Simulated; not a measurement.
A crystal relaxed with r2SCAN has space group Pmm2 (No. 25) and a = 3.736 Å, b = 6.474 Å, c = 5.616 Å.

| atom | site | x | y | z |
| --- | --- | --- | --- | --- |
| Sn | 2h | 0.5000 | 0.2474 | 0.5363 |
| Ge | 1a | 0.0000 | 0.0000 | 0.9570 |
| Xx | 1c | 0.5000 | 0.0000 | 0.3459 |
| Xx | 2g | 0.0000 | 0.2263 | 0.1414 |
| Xx | 2g | 0.0000 | 0.2410 | 0.6799 |
| Xx | 1c | 0.5000 | 0.0000 | 0.8419 |
| Sn | 1b | 0.0000 | 0.5000 | 0.9865 |
| Xx | 1d | 0.5000 | 0.5000 | 0.3314 |
| Xx | 1d | 0.5000 | 0.5000 | 0.8221 |

r2SCAN gives an indirect gap of 1.50 eV, from Z–U (0.31 of the way from Z) to Γ; the least direct gap is 1.59 eV at Γ. The PBE gap is indirect, 0.96 eV (Z–U (0.30 of the way from Z) to Γ), below the direct gap of 1.04 eV at Γ. Meshes: r2SCAN 8×4×4, PBE 8×4×4. r2SCAN's ε∞ is 4.5, 4.7 and 4.4 along x, y and z.

**Question.** Which element is Xx?
A. Se
B. O
C. Te
D. S

**Answer.** B. Xx is O: a 12-atom cell of Sn3GeO8 built on tetragonal HfO2 (relaxed group Pmm2) (it has left that coordination). Sn has 6 O at 1.93–2.35 Å; Ge has 6 O at 1.79–2.20 Å; O has 2 Sn at 1.93 Å; O has 1 Ge at 1.79 Å and 1 Sn at 1.97 Å; O has 3 Sn at 2.04–2.40 Å and 1 Ge at 2.20 Å; O has 2 Ge at 1.98 Å and 2 Sn at 2.35 Å; Sn has 6 O at 1.97–2.40 Å; O has 2 Sn at 2.00 Å (further sites aren't listed).

Simulation only: spin-unpolarised, and no claim that this is the phase found in nature.

No spin-orbit coupling is included; it can move band edges with weight on the heavy atoms by tenths of an eV.

Where an edge lies off the special points, it is a point of the mesh or the k point where a search put PBE's edge or least direct gap, reused for the other functionals, whose own edges may lie a little apart; PBE's own value is read along its path and can be a few hundredths of an eV high.

For a response run the program warns that the ground state's bands aren't all converged, so ε∞ carries an extra error.

Timing: 5 timed runs behind this (inputs of 12 atoms) needed 8.5 to 69 s of wall time each (median 48 s), on one NVIDIA H100 GPU, with 2 threads of AMD EPYC 7R13 (Zen 3). Of these: r2SCAN single point, 8.5 s; PBE band structure, 9.1 s; r2SCAN relaxation, 48 s; PBE relaxation, 62 s. This isn't a like-for-like benchmark. The hosts were shared with other jobs. The program was a development build.
